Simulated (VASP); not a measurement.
Set up this calculation in VASP 6.6.1, as the native input.

- Task: relaxation of the atoms
- Functional: BLYP
- Dispersion: D3
- Potentials or basis: VASP PAW PBE potentials, release 64 (Pt)
- Cutoff: 520 eV
- k mesh: 10 × 10 × 1
- Occupations: fermi-dirac, width 0.05 eV
- Spin: no spin polarisation
- Dipole correction: yes
- Atoms held fixed (from 0): [0]
- Further INCAR settings: ALGO = Fast; EDIFF = 1e-07; IBRION = 2; EDIFFG = -0.02; NSW = 40

The structure of Pt lies in POSCAR:

```
Pt
1.0
    2.5230800000      0.0000000000      0.0000000000
    0.0000000000      2.5230800000      0.0000000000
    0.0000000000      0.0000000000     23.8000000000
Pt
1
Selective dynamics
Direct
    0.0000000000      0.0000000000      0.2941200000  F F F
```

The cell was built by a generator and needn't be a form met in nature.

These files were run (other wordings do the same):

INCAR

```
SYSTEM = Pt
PREC = Accurate
ENCUT = 520
EDIFF = 1E-7
ISMEAR = -1
SIGMA = 0.05
LREAL = .FALSE.
LASPH = .TRUE.
NELM = 100
ALGO = Fast
ISIF = 2
LWAVE = .FALSE.
LCHARG = .FALSE.
LDIPOL = .TRUE.
IDIPOL = 3
DIPOL = 0.5 0.5 0.294
GGA = B5
ALDAX = 1.0
AGGAX = 1.0
AGGAC = 1.0
ALDAC = 0.0
IVDW = 11
VDW_S6 = 1.0
VDW_S8 = 1.682
VDW_SR = 1.094
VDW_SR8 = 1.0
IBRION = 2
NSW = 40
EDIFFG = -0.02
```

KPOINTS

```
Automatic mesh
0
G
  10 10 1
  0 0 0
```

Potentials or basis: VASP PAW PBE potentials, release 64 (Pt).

Run with:

```console
$ cat potpaw_PBE.64/Pt/POTCAR > POTCAR
$ mpirun -np 1 vasp_std > vasp.out
```

It gave:

```yaml
Band_gap_on_the_k_mesh: none (metal or under the smearing width)
Dispersion_energy_per_atom: -0.442 eV
```

Caveat: the relaxation stopped at its first step, so nothing moved.

Run time: 95 s on 1 thread of Intel(R) Xeon(R) Platinum 8375C CPU @ 2.90GHz (Ice Lake) (shared host), peak memory 0.26 GiB.
